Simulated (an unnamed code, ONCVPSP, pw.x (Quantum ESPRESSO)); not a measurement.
# Zr (Z = 40): does the ONCV potential hold in the solid?

ONCVPSP 4.0.1.1 (patched build) input, shortened (lines: element, Z, core and valence counts, functional; n l f; lmax; l rc ep ncon nbas qcut; lloc lpopt rc5 dvloc0; l nproj debl; icmod fcfact rcfact), PBE, scalar-relativistic:

```
  Zr 40.00    6    4        4      upf
    1    0    2.00
    2    0    2.00
    2    1    6.00
    3    0    2.00
    3    1    6.00
    3    2   10.00
    4    0    2.00
    4    1    6.00
    4    2    2.00
    5    0    2.00
    2
    0    2.15    0.00    4    7    6.30
    1    2.25    0.00    4    7    5.40
    2    1.95    0.00    4    7    4.20
    4    2    1.40    6.00
    0    2    2.10
    1    2    2.40
    2    2    1.30
    1    0.30    0.00
```

Crystal test: bcc Zr in pw.x 7.5, no spin, 13³ k-points, Fermi–Dirac smearing 0.01 Ry, cutoffs 105/420 Ry. The reference is all-electron LAPW (unnamed code) with the same functional, mesh and smearing; V0 and B0 come from Birch–Murnaghan fits to the pressures at five volumes. Errors are pseudo minus all-electron; Δ is the rms difference of the E(V) curves that follow from these fits, minima aligned, over ±6 % about the mean V0. Mesh and smearing are coarse, so the numbers serve the comparison and aren't converged zero-temperature values; the lattice is a test structure that the element need not adopt.

| V (Å³/atom) | P all-electron (GPa) | P pseudo (GPa) |
| --- | --- | --- |
| 21.920 | 4.41 | 4.61 |
| 22.497 | 1.91 | 2.07 |
| 23.074 | -0.34 | -0.20 |
| 23.651 | -2.37 | -2.23 |
| 24.228 | -4.19 | -4.06 |

All-electron: a0 = 3.582 Å (V0 = 22.98 Å³/atom), B0 = 86.4 GPa.

Pseudopotential: mean pressure error (GPa): +0.15; a0 (Å): 3.584; a0 error (%): +0.06; B0 error (%): +0.3; Δ (meV/atom): 0.8.

Problem. At the middle volume, how do free energy and pressure move when the wave cutoff is lowered (ecutrho kept at four times it)?

Solution.

```json
{"cutoff (Ry)": "47", "shift of F (meV/atom)": "+79.4", "shift of P (GPa)": "+0.21"}
{"cutoff (Ry)": "63", "shift of F (meV/atom)": "+71.9", "shift of P (GPa)": "-0.57"}
{"cutoff (Ry)": "84", "shift of F (meV/atom)": "+12.3", "shift of P (GPa)": "-0.57"}
```

The run at the middle volume (84 k-points, 6 iterations) took about 55 s on one core of a shared host (Neoverse-N1, 64 threads, 124 GiB, load 55).
